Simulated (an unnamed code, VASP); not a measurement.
# Co (0001): VASP beside the unnamed code, part 2 of 2

Wanted: the spread between two codes on one cell, functional and k mesh. The cell is taken from a series of runs on this material, whose earlier steps may have relaxed, scaled, displaced or heated it; both programs get it as it stands.

VASP 6.6.1 and the unnamed code.

So far: The starting structure; the unnamed code: single point, PBE.

### Step 3. VASP: single point, PBE

Level of this step: PBE, spin-polarised from a ferromagnetic start; plane waves and PAW (Co) (VASP).

The same cell, functional, mesh and smearing now go to VASP, with its own data sets.

Lines of VASP's logs that name or quote its potential files are left out.

INCAR

```
SYSTEM = Co
PREC = Accurate
ENCUT = 520
EDIFF = 1E-06
NELM = 200
ISMEAR = -1
SIGMA = 0.1
LREAL = .FALSE.
ALGO = Normal
GGA = PE
NBANDS = 49
ISPIN = 2
MAGMOM = 1.81 1.75 1.7 1.69 1.69 1.73 1.78
LASPH = .TRUE.
LMAXMIX = 4
LORBIT = 11
LWAVE = .FALSE.
LCHARG = .FALSE.
ISIF = 2
LDIPOL = .TRUE.
IDIPOL = 3
DIPOL = 0.5 0.5 0.499
LVHAR = .TRUE.
GGA_COMPAT = .FALSE.
NELMDL = -8
KPAR = 2
```

POSCAR

```
Co
1.0
    2.5100000000      0.0000000000      0.0000000000
    1.2550000000      2.1737237635      0.0000000000
    0.0000000000      0.0000000000     28.2136600000
Co
7
Direct
    0.0000000000      0.0000000000      0.2835505922
    0.6666666667      0.6666666667      0.3557003948
    0.0000000000      0.0000000000      0.4278501974
    0.6666666667      0.6666666667      0.4989703246
    0.0000000000      0.0000000000      0.5699465704
    0.6666666667      0.6666666667      0.6420494756
    0.0000000000      0.0000000000      0.7111876106
```

KPOINTS

```
Automatic mesh
0
Gamma
14 14 1
0 0 0
```

PAW data sets: Co (PBE family, release 64).

Command:

```console
> mpirun -np 2 vasp_std
```

Numbers of over 12 decimals in the logs are rounded to 6 here.

The log of the run:

```text
[banner, memory and clock lines left out]
running    2 mpi-ranks, on    1 nodes
 distrk:  each k-point on    1 cores,    2 groups
 distr:  one band on    1 cores,    1 groups

 POSCAR found type information on POSCAR Co
 POSCAR found :  1 types and       7 ions
 LDA part: xc-table for (Slater+PW92), standard interpolation
 POSCAR, INCAR and KPOINTS ok, starting setup
 FFT: planning ... GRIDC
 FFT: planning ... GRID_SOFT
 FFT: planning ... GRID
 WAVECAR not read
 entering main loop
       N       E                     dE             d eps       ncg     rms          rms(c)
DAV:   1     0.488463549431E+03    0.48846E+03   -0.27461E+04  4720   0.146E+03
DAV:   2    -0.158150885051E+02   -0.50428E+03   -0.47112E+03  4705   0.318E+02
DAV:   3    -0.544437578190E+02   -0.38629E+02   -0.35333E+02  5046   0.125E+02
DAV:   4    -0.551634811003E+02   -0.71972E+00   -0.71770E+00  5197   0.189E+01
DAV:   5    -0.551843851348E+02   -0.20904E-01   -0.20903E-01  7256   0.208E+00
DAV:   6    -0.551846023830E+02   -0.21725E-03   -0.21724E-03  6953   0.237E-01
DAV:   7    -0.551846090573E+02   -0.66744E-05   -0.66740E-05  7047   0.378E-02
DAV:   8    -0.551846092120E+02   -0.15467E-06   -0.15489E-06  3984   0.651E-03    0.270E+01
DAV:   9    -0.813410592424E+02   -0.26156E+02   -0.13080E+02  5478   0.168E+02    0.584E+01
DAV:  10    -0.142747508235E+03   -0.61406E+02   -0.22325E+02  6301   0.167E+02    0.826E+01
DAV:  11    -0.102151667584E+03    0.40596E+02   -0.23319E+02  7814   0.164E+02    0.703E+01
DAV:  12    -0.685904174064E+02    0.33561E+02   -0.12152E+02  6792   0.802E+01    0.525E+01
DAV:  13    -0.688093418941E+02   -0.21892E+00   -0.11059E+02  5844   0.878E+01    0.560E+01
DAV:  14    -0.670617484527E+02    0.17476E+01   -0.11052E+02  5604   0.648E+01    0.526E+01
[...]
DAV:  51    -0.478650181190E+02   -0.14543E-03   -0.11346E-05  3820   0.378E-02    0.118E-02
DAV:  52    -0.478650657246E+02   -0.47606E-04   -0.18102E-06  3629   0.111E-02    0.871E-03
DAV:  53    -0.478650864046E+02   -0.20680E-04   -0.49521E-07  3217   0.579E-03    0.699E-03
DAV:  54    -0.478651013210E+02   -0.14916E-04   -0.19736E-06  3282   0.154E-02    0.478E-03
DAV:  55    -0.478651133187E+02   -0.11998E-04   -0.89117E-07  3224   0.923E-03    0.219E-03
DAV:  56    -0.478651246295E+02   -0.11311E-04   -0.47142E-07  3286   0.360E-03    0.158E-03
DAV:  57    -0.478651265811E+02   -0.19516E-05   -0.89234E-08  3027   0.177E-03    0.126E-03
DAV:  58    -0.478651267910E+02   -0.20984E-06   -0.37974E-08  3006   0.208E-03
   1 F= -.47865127E+02 E0= -.47744297E+02  d E =-.241660E+00  mag=    11.5406
```

From OUTCAR (step 3):

```text
ion  position               nearest neighbor table
   1  0.000  0.000  0.284-   2 2.50   2 2.50   2 2.50
   2  0.667  0.667  0.356-   3 2.50   1 2.50   3 2.50   1 2.50   3 2.50   1 2.50
   3  0.000  0.000  0.428-   4 2.48   4 2.48   4 2.48   2 2.50   2 2.50   2 2.50
   4  0.667  0.667  0.499-   5 2.47   5 2.47   5 2.47   3 2.48   3 2.48   3 2.48
   5  0.000  0.000  0.570-   4 2.47   4 2.47   4 2.47   6 2.50   6 2.50   6 2.50
   6  0.667  0.667  0.642-   7 2.43   7 2.43   7 2.43   5 2.50   5 2.50   5 2.50
   7  0.000  0.000  0.711-   6 2.43   6 2.43   6 2.43

  LATTYP: Found a hexagonal cell.
 ALAT       =     2.5100000000
 C/A-ratio  =    11.2405019920

 Subroutine GETGRP returns: Found  6 space group operations
 (whereof  6 operations were pure point group operations)

The static configuration has the point symmetry C_3v.

 Found     24 irreducible k-points:

   k-points           NKPTS =     24   k-points in BZ     NKDIM =     24   number of bands    NBANDS=     49

   dimension x,y,z NGX =    20 NGY =   20 NGZ =  210
   dimension x,y,z NGXF=    40 NGYF=   40 NGZF=  420

   ENCUT  =  520.0 eV  38.22 Ry    6.18 a.u.   4.67  4.67 52.46*2*pi/ulx,y,z

   NELECT =      63.0000    total number of electrons

 k-points in reciprocal lattice and weights: Automatic mesh
   0.00000000  0.00000000  0.00000000       0.005
   0.07142857  0.00000000  0.00000000       0.031
   0.14285714  0.00000000  0.00000000       0.031
   0.21428571  0.00000000  0.00000000       0.031
   0.28571429  0.00000000  0.00000000       0.031
   0.35714286  0.00000000  0.00000000       0.031
   0.42857143  0.00000000  0.00000000       0.031
   0.50000000  0.00000000  0.00000000       0.015
   0.14285714  0.07142857  0.00000000       0.031
[...]
-0.42857143  0.28571429  0.00000000       0.031
  -0.35714286  0.28571429  0.00000000       0.031

 dipolmoment           0.000000      0.000000     -0.001707 electrons x Angstroem

 average (electrostatic) potential at core
       1 -85.8288       2 -85.9394       3 -85.8843       4 -85.8923       5 -85.8815
       6 -85.9462       7 -85.8217

 E-fermi :   2.6544

 spin component 1
 k-point     1 :       0.0000    0.0000    0.0000
  band No.  band energies     occupation
    ...
     38       1.7331      0.99990
     39       1.7331      0.99990
     40       1.7916      0.99982
     41       1.7916      0.99982
     42       2.3995      0.92748
     43       2.8506      0.12324
     44       7.2647      0.00000
     45       7.4620      0.00000
     46       8.3746      0.00000
     47       9.5791      0.00000
    ...

 k-point     2 :       0.0714    0.0000    0.0000
  band No.  band energies     occupation
    ...
     37       1.6435      0.99996
     38       1.6939      0.99993
     39       1.7433      0.99989
     40       1.8105      0.99978
     41       2.1560      0.99320
     42       2.9612      0.04445
     43       3.4874      0.00024
     44       7.4212      0.00000
     45       7.6242      0.00000
     46       8.5201      0.00000
    ...

 k-point     3 :       0.1429    0.0000    0.0000
  band No.  band energies     occupation
    ...
     36       1.5127      0.99999
     37       1.6476      0.99996
     38       1.7671      0.99986
     39       1.8546      0.99966
     40       2.0395      0.99787
     41       2.8598      0.11368
     42       3.8935      0.00000
     43       4.6262      0.00000
     44       7.8845      0.00000
     45       8.1108      0.00000
    ...

 k-point     4 :       0.2143    0.0000    0.0000
  band No.  band energies     occupation
    ...
     36       1.6556      0.99995
     37       1.7552      0.99988
     38       1.7942      0.99982
     39       1.9024      0.99946
     40       2.5319      0.77284
     41       3.6585      0.00004
     42       4.9533      0.00000
     43       5.9446      0.00000
     44       8.6306      0.00000
     45       8.9209      0.00000
    ...

 k-point     5 :       0.2857    0.0000    0.0000
  band No.  band energies     occupation
    ...
     35       1.5183      0.99999
     36       1.6917      0.99993
     37       1.8271      0.99974
     38       1.9426      0.99919
     39       2.1058      0.99587
     40       3.1642      0.00607
     41       4.5572      0.00000
     42       6.1041      0.00000
     43       7.3926      0.00000
     44       9.5879      0.00000
    ...

 k-point     6 :       0.3571    0.0000    0.0000
  band No.  band energies     occupation
    ...
     34       1.7189      0.99991
     35       1.8075      0.99979
     36       1.8766      0.99958
     37       1.8938      0.99950
     38       1.9790      0.99883
     39       2.7049      0.37633
     40       3.9974      0.00000
     41       5.5296      0.00000
     42       7.2118      0.00000
     43       8.9211      0.00000
    ...

  Total       -3.3075041     -3.3075041     -1.4239177      0.0000000      0.0000000      0.0000000
  in kB      -34.4249623    -34.4249623    -14.8203328      0.0000000      0.0000000      0.0000000
  external PRESSURE =     -27.8900858 kB  Pullay stress =       0.0000000 kB

  energy-cutoff  :      520.00
  volume of cell :      153.94
      direct lattice vectors                 reciprocal lattice vectors
     2.510000000  0.000000000  0.000000000     0.398406375 -0.230020028  0.000000000
     1.255000000  2.173723763  0.000000000     0.000000000  0.460040055  0.000000000
     0.000000000  0.000000000 28.213660000     0.000000000  0.000000000  0.035443824

 POSITION                                       TOTAL-FORCE (eV/Angst)
 -----------------------------------------------------------------------------------
      0.00000      0.00000      8.00000         0.000000     -0.000000      0.472772
      2.51000      1.44915     10.03561         0.000000      0.000000     -0.369788
      0.00000      0.00000     12.07122        -0.000000     -0.000000     -0.072466
      2.51000      1.44915     14.07778        -0.000000      0.000000     -0.001059
      0.00000      0.00000     16.08028        -0.000000     -0.000000     -0.000232
      2.51000      1.44915     18.11457         0.000000     -0.000000      0.007392
      0.00000      0.00000     20.06521        -0.000000     -0.000000     -0.036618
 -----------------------------------------------------------------------------------
    total drift:                               -0.000000     -0.000000     -0.000408

  FREE ENERGIE OF THE ION-ELECTRON SYSTEM (eV)
  ---------------------------------------------------
  free  energy   TOTEN  =       -47.8651267910 eV

  energy  without entropy=      -47.6234672329  energy(sigma->0) =      -47.74429701

 vacuum level on the upper side and lower side of the slab         7.549         7.606

 total charge
# of ion       s       p       d       tot
------------------------------------------
    1        0.471   0.385   7.218   8.074
    2        0.476   0.499   7.247   8.223
    3        0.482   0.508   7.254   8.244
    4        0.484   0.514   7.258   8.257
    5        0.483   0.509   7.255   8.247
    6        0.485   0.518   7.262   8.266
    7        0.481   0.402   7.237   8.120
--------------------------------------------------
tot          3.362   3.336  50.731  57.429

 magnetization (x)
# of ion       s       p       d       tot
------------------------------------------
    1       -0.010  -0.042   1.804   1.751
    2       -0.015  -0.054   1.749   1.680
    3       -0.013  -0.053   1.697   1.630
    4       -0.015  -0.055   1.696   1.626
    5       -0.014  -0.053   1.694   1.627
    6       -0.016  -0.055   1.729   1.659
    7       -0.011  -0.041   1.779   1.727
--------------------------------------------------
tot         -0.095  -0.353  12.147  11.700

[... 6 further parts left out ...]
```

### Step 4. Side by side

Known differences besides the potentials themselves: VASP starts from the moments at which the unnamed code ended; the data sets hold 119 valence electrons in the unnamed code (on its default PAW (the set named soft_2) files) and 63 in VASP; the cutoff is 420 eV in the unnamed code and 520 eV in VASP; site moments are counted in spheres of each program's own size. Total energies have different zeros and are not compared.

Both answers:

| quantity | unnamed code | VASP | difference |
| --- | --- | --- | --- |
| total moment (μB) | 11.64 | 11.54 | +0.10 |
| moment on Co1 (μB) | 1.81 | 1.75 | +0.06 |
| moment on Co7 (μB) | 1.78 | 1.73 | +0.06 |
| moment on Co2 (μB) | 1.75 | 1.68 | +0.07 |
| moment on Co6 (μB) | 1.73 | 1.66 | +0.07 |
| moment on Co3 (μB) | 1.70 | 1.63 | +0.07 |
| moment on Co5 (μB) | 1.69 | 1.63 | +0.07 |
| moment on Co4 (μB) | 1.69 | 1.63 | +0.07 |
| work function, lower of the two faces (eV) | 4.92 | 4.89 | +0.03 |
| work function, higher of the two faces (eV) | 4.98 | 4.95 | +0.03 |

Forces (eV/Å; atoms numbered as in POSCAR):

| atom | unnamed code x, y, z | VASP x, y, z |
| --- | --- | --- |
| Co1 | 0.000, 0.000, 0.448 | 0.000, 0.000, 0.473 |
| Co2 | 0.000, 0.000, -0.372 | 0.000, 0.000, -0.370 |
| Co3 | 0.000, 0.000, -0.077 | 0.000, 0.000, -0.072 |
| Co4 | 0.000, 0.000, 0.000 | 0.000, 0.000, -0.001 |
| Co5 | 0.000, 0.000, 0.000 | 0.000, 0.000, 0.000 |
| Co6 | 0.000, 0.000, 0.001 | 0.000, 0.000, 0.007 |
| Co7 | 0.000, 0.000, -0.001 | 0.000, 0.000, -0.037 |

The forces differ by 9.6 meV/Å r.m.s., which is 7.3 % of the r.m.s. force of 0.132 eV/Å (both taken over all components). Where the cell holds vacuum, a pressure given here is an average over it and none of the material.

### Step 5. Summary of results

| Property | Result |
| --- | --- |
| r.m.s. force difference (single point, PBE) | 9.6 meV/Å |

The r.m.s. force difference is 9.6 meV/Å (single point, PBE), within the 12 meV/Å picked in this series as the mark of a large difference. The data sets hold unlike numbers of valence electrons (119 in the unnamed code and 63 in VASP), so part of the differences may come from the potentials. Such differences can come from data sets, numerical settings and the points named under the comparisons, not from the functional's error against experiment.

[Lines on the potential files, build, host, timing and source positions are cut from VASP's logs without a mark.]

[Logs are printed without paths, hosts, clocks, repeated set-up lines and the standing remarks that a program may print on its own settings, such as how far it seeks lower states.]

[Hosts, paths, dates, database ids (printed as entryN), source tags and the programs' standing remarks are cut or masked in the printed files.]

[VASP runs that did not converge can be left out without a line of their own.]
